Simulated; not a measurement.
A plane-wave DFT run (scalar-relativistic PAW potentials unless the input names others): input and command.

```yaml
crystal:
  lattice:
    - [0.0, 2.8902, 2.8902]
    - [2.8902, 0.0, 2.8902]
    - [2.8902, 2.8902, 0.0]
  atoms:
    - { symbol: "Y", position: [0.0, 0.0, 0.0] }
    - { symbol: As, position: [0.5, 0.5, 0.5] }
basis:
  ecutwfc: "120 eV"
kpoints:
  mp_grid: { grid: [12, 12, 12] }
hamiltonian:
  xc: lda
scf:
  occupations: { method: fermi_dirac, width: 0.15 }
  max_iter: 50
output:
  forces: true
  eigenvalues: true
  stress: true
```

```bash
dft run input.yaml --threads 1 --pin off --max-ram 1228MiB --backend cpu --events-out ev --progress --plain --runs-dir out
```

Abridged log:
```
Basis set: ecut = 120 eV, 137 PW (Γ)
Bands: 18, of which v1, the nominal top of the filled ones, is band 13 counted from 1 (12 counted from 0)
Symmetry: 48 space group operations
k-points: 72 of 1728
SCF iter   1: F=—  HF=-8471.441560 eV  |F-HF|=—  |Δ(HF+E_count)|=         —  Δρ=1.63e-1  dr2=6.99e0  ethr=1.77e-3  ⟨swp⟩=4.2  Hψ=5954  notcnv=0
SCF iter   2: F=—  HF=-8456.103176 eV  |F-HF|=—  |Δ(HF+E_count)|=    1.53e1  Δρ=8.93e-2  dr2=2.27e0  ethr=1.77e-3  ⟨swp⟩=3.0  Hψ=3724  notcnv=0
SCF iter   3: F=—  HF=-8452.955908 eV  |F-HF|=—  |Δ(HF+E_count)|=    3.15e0  Δρ=2.95e-2  dr2=9.77e-1  ethr=1.77e-3  ⟨swp⟩=3.1  Hψ=3004  notcnv=0  defer=1
SCF iter   4: F=—  HF=-8452.617263 eV  |F-HF|=—  |Δ(HF+E_count)|=   3.39e-1  Δρ=6.48e-3  dr2=7.35e-3  ethr=1.77e-3  ⟨swp⟩=2.1  Hψ=2030  notcnv=0  defer=1
SCF iter   5: F=—  HF=-8452.610425 eV  |F-HF|=—  |Δ(HF+E_count)|=   6.84e-3  Δρ=9.65e-4  dr2=9.55e-4  ethr=2.83e-5  ⟨swp⟩=2.0  Hψ=2000  notcnv=0  defer=1
SCF iter   6: F=—  HF=-8452.610069 eV  |F-HF|=—  |Δ(HF+E_count)|=   3.56e-4  Δρ=1.51e-4  dr2=1.76e-5  ethr=3.67e-6  ⟨swp⟩=2.0  Hψ=1523  notcnv=0  defer=1
SCF iter   7: F=—  HF=-8452.610067 eV  |F-HF|=—  |Δ(HF+E_count)|=   1.94e-6  Δρ=1.79e-5  dr2=1.63e-7  ethr=6.79e-8  ⟨swp⟩=2.0  Hψ=1533  notcnv=0  defer=1
SCF iter   8: F=-8452.610067 eV  HF=-8452.610067 eV  |F-HF|=2.86e-10  |Δ(HF+E_count)|=   3.21e-8  Δρ=8.12e-7  dr2=3.76e-10  ethr=3.85e-10  ⟨swp⟩=4.3  Hψ=4250  notcnv=0
SCF 1 converged in 8 iterations: F = -8452.610067 eV  dr2 = 3.76e-10
SCF converged after 8 iterations
Free energy (F): -8452.610067 eV
Harris-Foulkes:  -8452.610067 eV  (|F-HF|=2.86e-10)
Internal energy: -8452.602071 eV  (E = F + TS)
E sigma→0 (E₀):  -8452.606069 eV
Entropy (-TS):   -0.007996 eV (-3.998 meV/atom)
Fermi energy:    10.329025 eV
--- Forces (eV/Å), atoms counted from 1 ---
  atom   1  Y      0.00000000     0.00000000     0.00000000
  atom   2  As     0.00000000     0.00000000     0.00000000
--- Stress (GPa, compression-positive) ---
       -2.924876       0.000000       0.000000
        0.000000      -2.924876       0.000000
        0.000000       0.000000      -2.924876
  P = ⅓ Tr σ = -2.9249 GPa (-29.249 kbar)
```

Task: What should be changed?

Result: The fault is a cutoff far too low (basis.ecutwfc: 420 → "120 eV", the first being the value of the sound run). Setting it back cures it. The log, from which this was withheld above, says: «Warning: basis.ecutwfc = 120 eV is below the records' recommended 420 eV, and the density's cutoff is lower with it unless basis.ecutrho_ratio is high enough to keep the records' density cutoff: compare with a run at a higher cutoff» The run converged all the same, with an energy at zero smearing 34.9 eV/atom above the reference's, pressure -2.92 GPa, largest force 0.000 eV/Å, no gap on the mesh, so convergence alone doesn't show that an input is right. A reference run from the same start on usual settings converged with pressure -3.53 GPa, largest force 0.000 eV/Å, no gap on the mesh.

Time: 0.68 s on 1 thread of Intel(R) Xeon(R) 6975P-C (Granite Rapids), on a shared host, peak memory 0.3 GiB.